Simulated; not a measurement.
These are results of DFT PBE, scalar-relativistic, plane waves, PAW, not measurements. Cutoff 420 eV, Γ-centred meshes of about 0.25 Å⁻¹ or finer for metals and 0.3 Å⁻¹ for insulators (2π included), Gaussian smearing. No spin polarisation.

All energies are static (0 K, no zero-point motion).

Two relaxed structures of Zr4Ge3Ir:

A. Space group P6_322 (No. 182), hexagonal, a = 7.987 Å, c = 5.446 Å. Around Zr on a site of symmetry 32 lie 2 Ir at 2.72 Å, 6 Ge at 2.81 Å and 6 Zr at 3.31 Å; Zr on a site of symmetry 2 has 5 Ge at 2.76–2.94 Å, 2 Ir at 3.31 Å and 8 Zr at 3.31–3.54 Å; Ge has 7 Zr at 2.76–2.94 Å, 2 Ir at 2.81 Å and 2 Ge at 3.21 Å; around Ir lie 2 Zr at 2.72 Å, 6 Ge at 2.81 Å and 6 Zr at 3.31 Å.

B. Space group P-3m1 (No. 164), trigonal, a = 4.075 Å, c = 11.436 Å. Zr on its first site has 3 Ir at 2.73 Å and 3 Ge at 2.74 Å; Zr on its second site is surrounded by 6 Ge at 2.76–2.79 Å; Ge on a site of symmetry -3m has 6 Zr at 2.76 Å and 2 Ge at 2.93 Å; Ge on a site of symmetry 3m has 6 Zr at 2.74–2.79 Å, 1 Ir at 2.79 Å and 1 Ge at 2.93 Å; Ir has 6 Zr at 2.73 Å and 2 Ge at 2.79 Å.

**Question.** Which form is favoured at zero pressure, and by what margin per atom?

**Answer.** They are level within the accuracy (2 meV/atom apart, with A the lower in these runs). A has space group P6_322 (No. 182), 18.8 Å³/atom and no gap on its mesh; B has space group P-3m1 (No. 164), 20.6 Å³/atom and no gap. Counting Ge atoms around Ir and Zr (those within 1.25 times the shortest such distance or 1.15 times the sum of covalent radii, 1.27 where that leaves under three; a slash parts the counts of unlike sites), A has Zr 5/6, Ir 6 and B has Zr 3/6, Ir 2. Both come from trial cells of a structure search, whose lowest cell (Pm, 19.2 Å³/atom) lies 92 meV/atom below the lower of the two.

The k mesh leaves some 4 meV/atom of noise in the energy of each metallic cell. These runs have no spin–orbit coupling, which can matter for Ir. Trial moments fell under 0.15 μB along the way in P6_322 and P-3m1; another start might hold them. Cells relaxed within their symmetry can be saddle points. Some types were kept out of the candidates beforehand, so the set may lack a known form.

Wall time of the runs with 8 to 16 atoms in the input, where recorded: PBE single point (2 runs), 9.5 to 41 s each; PBE cell relaxation (3 runs), 62 s to 2.5 min each. They ran on one thread of AMD EPYC 9R45 (Zen 5). Launch command: `dft run input.yaml --threads 1 --pin off --max-ram 2560MiB --backend cpu --events-out ev --progress --plain --runs-dir out`. Each time covers all that its run computed. The hosts were shared, and the program was a development build.
